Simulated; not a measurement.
The calculation used an electronic-structure code, DFT PBE, scalar-relativistic, plane waves, PAW. All cells share a 420 eV cutoff and Γ-centred k meshes spaced about 0.3 Å⁻¹ or finer (0.25 for metals, 2π included). No spin polarisation.

All energies are static (0 K, no zero-point motion).

Two forms of AlIn2B2As were relaxed alike.

1.

```cif
data_structure
_symmetry_space_group_name_H-M 'I-4m2'
_symmetry_Int_Tables_number 119
_cell_length_a 3.3517
_cell_length_b 3.3517
_cell_length_c 20.1983
_cell_angle_alpha 90.000
_cell_angle_beta 90.000
_cell_angle_gamma 90.000
_cell_volume 226.91
loop_
_atom_site_label
_atom_site_type_symbol
_atom_site_symmetry_multiplicity
_atom_site_Wyckoff_symbol
_atom_site_fract_x
_atom_site_fract_y
_atom_site_fract_z
_atom_site_occupancy
Al1 Al 2 d 0.50000 0.00000 0.25000 1
In1 In 4 e 0.00000 0.00000 0.35967 1
B1 B 4 f 0.00000 0.50000 0.05821 1
As1 As 2 a 0.00000 0.00000 0.00000 1
```

2.

```cif
data_structure
_symmetry_space_group_name_H-M 'Cm'
_symmetry_Int_Tables_number 8
_cell_length_a 8.4273
_cell_length_b 7.4655
_cell_length_c 4.2242
_cell_angle_alpha 90.000
_cell_angle_beta 116.536
_cell_angle_gamma 90.000
_cell_volume 237.77
loop_
_atom_site_label
_atom_site_type_symbol
_atom_site_symmetry_multiplicity
_atom_site_Wyckoff_symbol
_atom_site_fract_x
_atom_site_fract_y
_atom_site_fract_z
_atom_site_occupancy
Al1 Al 2 a 0.45185 0.50000 0.71846 1
In1 In 4 b 0.15089 0.73945 0.40882 1
B1 B 2 a 0.26756 0.50000 0.17783 1
B2 B 2 a 0.48429 0.50000 0.23823 1
As1 As 2 a 0.01445 0.50000 0.75229 1
```

Problem. Which is lower in energy, and by how much?

Solution. Cell 2 is lower, by 47 meV/atom. Cell 1 has space group I-4m2 (No. 119), 18.9 Å³/atom and no gap on its mesh; cell 2 has space group Cm (No. 8), 19.8 Å³/atom and no gap. Counting Al, B or In atoms around As (for each partner element, those within 1.25 times its shortest distance or 1.15 times the sum of covalent radii, where it is the nearest in units of that sum or under 1.3), cell 1 has As 4 and cell 2 has As 7. Cell 2 holds B–B pairs (shortest 1.73 Å); in cell 1 the shortest B–B distance is 3.34 Å. The lower one is the more open, so pressure narrows the difference. Even the lower one lies +0.37 eV/atom against the reference forms of the elements (uncorrected), so neither is stable at this level. In cell 1, Al is surrounded by 4 In at 2.78 Å and 4 Al at 3.35 Å; around In lie 2 B at 2.36 Å and 2 Al at 2.78 Å; around B lie 2 As at 2.05 Å and 2 In at 2.36 Å; As is surrounded by 4 B at 2.05 Å. In cell 2, around Al lie 3 B at 2.09–2.16 Å; In has 2 B at 2.32–2.44 Å and 1 As at 2.85 Å; B on its first site has 1 B at 1.73 Å, 1 As at 2.09 Å, 1 Al at 2.11 Å and 2 In at 2.44 Å; As has 1 B at 2.09 Å, 2 In at 2.85 Å, 2 In at 3.06 Å and 2 In at 3.36 Å; 1 more site not described. Both come from trial cells of a structure search, whose lowest cell (P1, 19.4 Å³/atom) lies 48 meV/atom below the lower of the two.

With atoms moved at random, cell 2 (by 48 meV/atom) fell into a lower structure. Cell 1 had no clear such test and can be a saddle point. Some candidate types were left out of the draw beforehand, so a known form may be missing.

Wall-clock times, where recorded: PBE cell relaxation (3 runs, 6 atoms), 5 to 6.2 min each on one thread; PBE phonon run, 8.3 min on 3 threads. They ran on Arm Neoverse V1. Launch command of the longest: `dft run input.yaml --threads 3 --pin off --max-ram 7680MiB --backend cpu --events-out ev --progress --plain --runs-dir out`. Each time covers all that its run computed. The hosts were shared with other jobs. The program was a development build.
